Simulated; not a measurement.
P2W single point

Input file of the program:

```yaml
crystal:
  lattice:
    - [6.554546, 0.0, 0.0]
    - [0.770772, -3.154172, 0.0]
    - [0.0, 0.0, 19.16155504]
  atoms:
    - { symbol: W, position: [0.820844, 0.066886, 0.44754861] }
    - { symbol: W, position: [0.445609, 0.298905, 0.55640344] }
    - { symbol: P, position: [0.15035, 0.417531, 0.44359657] }
    - { symbol: P, position: [0.777763, 0.599097, 0.55635935] }
    - { symbol: P, position: [0.487793, 0.744694, 0.44669264] }
    - { symbol: P, position: [0.114239, 0.971681, 0.55289861] }
kpoints:
  mp_grid: { grid: [3, 6, 1], shift: [0.5, 0.0, 0.0] }
magnetization:
  spin_polarized: false
scf:
  occupations: { method: fermi_dirac }
  lower_state_search: "off"
  max_iter: 200
hamiltonian:
  pseudopotentials: { kind: paw }
  xc: r2scan
efield:
  axis: 3
  dipole_correction: true
  amplitude: 0.183
basis:
  ecutwfc: 500
  fft_grid_basis: typed
output:
  forces: true
  stress: true
  eigenvalues: true
  populations: true
  elf: true
  write_potential: true
  volumetric_format: npy
  dos:
    e_range: [-12, 8]
    de: 0.05
    projected: { site_lists: { P: [P], W: [W] } }
    method: { smearing: { sigma: 0.1, scheme: gaussian } }
  write_potential_components: true
checkpoint:
  read: saved_state
```

The run starts from an earlier solution of this cell. 

Parts of the output:

```
Pseudopotentials: kind: paw
Pseudopotential: W, paw, valence charge 14, recommended cutoff 500 eV (meta_gga), W.paw
Pseudopotential: P, paw, valence charge 5, recommended cutoff 500 eV (meta_gga), P.paw
Functional definition: r2SCAN
  exchange = r2scan_x(k0 = k0, k1 = k1, a1 = a1)
  correlation = r2scan_c
Crystal: 6 atoms, lattice volume = 396.149 Å³
Basis set: ecut = 500 eV, 9999 PW (Γ), exchange–correlation on 192×96×576 points (64 copies of the dense FFT grid, shifted against one another)
Bands: 30, of which v1, the nominal top of the filled ones, is band 24 counted from 1 (23 counted from 0)
Symmetry: 1 space group operations
Space group: P1 (ITA 1), of the structure as read, at distance tolerance 7.3e-5 Å
k-points: 10 of 18 (time reversal used)
Initial density: read from a saved state, or passed on in memory by an earlier SCF of this step, an earlier step, the calling program or the single point that the run made first
Functional: x = r2scan, c = r2scan; τ floored in thin density (d = 2e-4 eV/Å³)
SCF iter   1: F=-23826.3991 eV  Δρ=4.68e-4  dr2=9.32e-4  dr2_τ=2.08e-3  p=0.120 e·Å  D=5.50e-2 V/Å  ΔV_dip=-1.05 eV  dr2_dipole=5.58e-8  V_vac-E_F(+/−)=5.45/3.47 eV
SCF iter   2: F=-23826.3998 eV  Δρ=1.47e-4  dr2=1.54e-4  dr2_τ=3.48e-6  p=0.120 e·Å  D=5.48e-2 V/Å  ΔV_dip=-1.05 eV  dr2_dipole=2.04e-6  V_vac-E_F(+/−)=5.58/3.60 eV
SCF iter   3: F=-23826.3998 eV  Δρ=6.01e-5  dr2=6.78e-5  dr2_τ=2.24e-6  p=0.120 e·Å  D=5.49e-2 V/Å  ΔV_dip=-1.05 eV  dr2_dipole=8.17e-8  V_vac-E_F(+/−)=5.57/3.59 eV
SCF iter   4: F=-23826.4000 eV  Δρ=2.94e-5  dr2=7.94e-6  dr2_τ=1.90e-7  p=0.120 e·Å  D=5.49e-2 V/Å  ΔV_dip=-1.05 eV  dr2_dipole=6.39e-8  V_vac-E_F(+/−)=5.56/3.59 eV
SCF iter   5: F=-23826.4000 eV  Δρ=1.93e-5  dr2=3.88e-6  dr2_τ=7.76e-8  p=0.120 e·Å  D=5.49e-2 V/Å  ΔV_dip=-1.05 eV  dr2_dipole=3.79e-8  V_vac-E_F(+/−)=5.56/3.59 eV
SCF iter   6: F=-23826.4000 eV  Δρ=4.89e-6  dr2=2.47e-7  dr2_τ=4.50e-9  p=0.120 e·Å  D=5.49e-2 V/Å  ΔV_dip=-1.05 eV  dr2_dipole=3.37e-9  V_vac-E_F(+/−)=5.56/3.58 eV
SCF iter   7: F=-23826.4000 eV  Δρ=1.41e-6  dr2=1.02e-8  dr2_τ=1.07e-9  p=0.120 e·Å  D=5.49e-2 V/Å  ΔV_dip=-1.05 eV  dr2_dipole=8.07e-11  V_vac-E_F(+/−)=5.56/3.58 eV
Free energy (F): -23826.4000 eV
Harris-Foulkes:  -23826.4000 eV  (|F-HF|=9.44e-9)
Internal energy: -23826.1929 eV  (E = F + TS)
E sigma→0 (E₀):  -23826.2965 eV
Entropy (-TS):   -0.2071 eV (-34.516 meV/atom)
Fermi energy:    -0.1123 eV
Dipole field:    D = 0.0549 V/Å  (p = 0.1203 e·Å, saw-weighted, corrected)
Work function:   not extracted (applied field tilts the vacuum); planar V_es + V_field profile in the machine report
Levels:          The Fermi level and band energies are counted from a zero that moves with the ramp; work functions are not
--- Forces (eV/Å), atoms counted from 1 ---
  atom   1  W      0.8330     0.0358     4.2942
  atom   2  W     -0.7931    -0.0822    -4.4061
  atom   3  P     -0.6180    -0.0625    -0.2308
  atom   4  P     -1.1496    -0.3944    -0.3497
  atom   5  P      1.2611     0.2848     0.3005
  atom   6  P      0.4667     0.2185     0.3919
--- Stress (GPa, compression-positive) ---
       -7.3469      -0.6165      -1.2469
       -0.6165      -6.6135      -0.2235
       -1.2469      -0.2235      -3.6868
  P = ⅓ Tr σ = -5.8824 GPa (-58.824 kbar)
```

Origin: a slab in vacuum, so it need not be a known compound. Caveats: the exchange-correlation potential is rough where the density is thin; many states at the Fermi level without spin polarisation, so a magnetic state may lie lower; the k mesh is coarse if the cell is a metal; atoms or cell far from equilibrium; stress is the mean over slab and vacuum.

The run behind this (6 atoms in its input) took 53 s (wall time) on 2 threads (processor not recorded). The program was a development build.
